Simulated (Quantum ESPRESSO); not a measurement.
CuO: equation of state with PBEsol

Crystal: CuO.

```
CELL_PARAMETERS angstrom
2.83633 0.00000 0.00000
-1.41816 2.45633 0.00000
0.00000 0.00000 2.76811
ATOMIC_POSITIONS crystal
Cu 0.00000 0.00000 0.00000
O 0.66667 0.33333 0.50000
```

Measurements of this composition are mostly on another form, of space group No. 15.

```
Program             : Quantum ESPRESSO 7.5
Task                : equation of state
Functional          : PBEsol
Potentials or basis : GBRV 1.5 PBEsol
Cutoff              : 762 eV
Density cutoff      : 6095 eV
k mesh              : 11 × 11 × 10
Occupations         : fermi-dirac, width 0.05 eV
Spin                : no spin polarisation
```

```yaml
Equilibrium_volume: 9.19 Å³/atom
Bulk_modulus_at_fixed_shape_and_positions: 198 GPa
Pressure_derivative_of_the_bulk_modulus: 4.8
```

Energy against volume, from the lowest point:
```
volume (Å³/atom)  energy (meV/atom)
           9.064               0.73
           9.257               0.00
           9.450               4.07
           9.643              12.39
           9.836              24.46
          10.028              39.87
          10.221              58.20
```

All runs of the series together: 3.4 min on 1 thread of Arm Neoverse V1 (shared host).

Caveat: the cell was scaled at fixed shape and fractional positions, which overstates the stiffness of a crystal with free parameters, most of all of layers and chains; the run has no spin polarisation.
